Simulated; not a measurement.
The cell is AlGa2Sb3, ordered on the zincblende lattice (I-4m2) with 6 atoms a cell; cell and atoms were relaxed with r2SCAN. Space group I-4m2 (No. 119), tetragonal; conventional cell a = 4.350 Å, c = 18.430 Å, 29.06 Å³ an atom. Al has 4 Sb at 2.67 Å; Sb has 2 Ga at 2.66 Å and 2 Al at 2.67 Å; Ga has 4 Sb at 2.66 Å; Sb has 4 Ga at 2.66 Å.

```cif
data_structure
_symmetry_space_group_name_H-M 'P 1'
_symmetry_Int_Tables_number 1
_cell_length_a 9.7148
_cell_length_b 9.7148
_cell_length_c 9.7148
_cell_angle_alpha 154.127
_cell_angle_beta 154.127
_cell_angle_gamma 36.915
_cell_volume 174.35
loop_
_atom_site_label
_atom_site_type_symbol
_atom_site_fract_x
_atom_site_fract_y
_atom_site_fract_z
_atom_site_occupancy
Al1 Al 0.00000 0.00000 0.00000 1
Sb1 Sb 0.41605 0.91605 0.50000 1
Ga1 Ga 0.33281 0.33281 0.00000 1
Sb2 Sb 0.75000 0.25000 0.50000 1
Ga2 Ga 0.66719 0.66719 0.00000 1
Sb3 Sb 0.08395 0.58395 0.50000 1
```

4 runs of the program on this cell differ in the functional (and in the settings that go with it). Levels are in eV from each run's valence top; v1 is the last filled band, c1 the first empty one.

Run A, mean stress +1.7 GPa (compression positive):
```
point     v2     v1    c1    c2
    Γ   0.00   0.00  0.37  1.00
    X  -2.40  -2.40  1.07  1.27
    P  -2.57  -2.55  1.39  1.67
    N  -1.05  -1.05  0.65  1.85
    M  -0.88  -0.88  1.06  1.23
    S  -1.03  -1.00  0.93  1.33
```

Run B, mean stress -0.1 GPa (compression positive):
```
point     v2     v1    c1    c2
    Γ  -0.02   0.00  1.63  2.10
    X  -2.71  -2.71  2.19  2.36
    P  -2.89  -2.87  2.55  2.80
    N  -1.19  -1.18  1.82  3.11
    M  -0.99  -0.99  2.18  2.34
    S  -1.19  -1.13  2.10  2.53
```

Run C, mean stress 0.0 GPa (compression positive):
```
point     v2     v1    c1    c2
    Γ   0.00   0.00  1.10  1.52
    X  -2.62  -2.62  1.60  1.77
    P  -2.80  -2.77  1.95  2.20
    N  -1.14  -1.13  1.26  2.51
    M  -0.93  -0.93  1.59  1.75
    S  -1.13  -1.08  1.53  1.94
```

Run D, mean stress 0.0 GPa (compression positive):
```
point     v2     v1    c1    c2
    Γ   0.00   0.00  0.78  1.22
    X  -2.52  -2.51  1.30  1.51
    P  -2.69  -2.66  1.62  1.92
    N  -1.10  -1.10  0.95  2.14
    M  -0.91  -0.91  1.29  1.48
    S  -1.09  -1.05  1.21  1.65
```

**Question.** Match the runs to PBE, r2SCAN, HSE06, PBE0.

**Answer.** A is PBE, B is PBE0, C is HSE06, D is r2SCAN. In order of the gap: PBE 0.37, r2SCAN 0.78, HSE06 1.10, PBE0 1.63 eV.

No spin polarisation. The prototype was imposed, so other structures may be more stable.

Spin-orbit coupling is left out, which matters wherever the heavy atoms make up the band edges.

The stress of a hybrid is loosely converged in these runs.

Wall times with 6 atoms in the input: PBE band structure, 22 s; r2SCAN single point, 25 s; PBE relaxation, 60 s; r2SCAN relaxation, 93 s; HSE06 single point, 11 min; PBE0 single point, 12 min. They ran on 4 threads of Arm Neoverse V2. Launch command: `dft run input.yaml --threads 4 --pin off --max-ram 6451MiB --backend cpu --events-out ev --progress --plain --runs-dir out`. The times give a sense of scale, and aren't a controlled comparison. The hosts were shared with other jobs. The program was a development build.
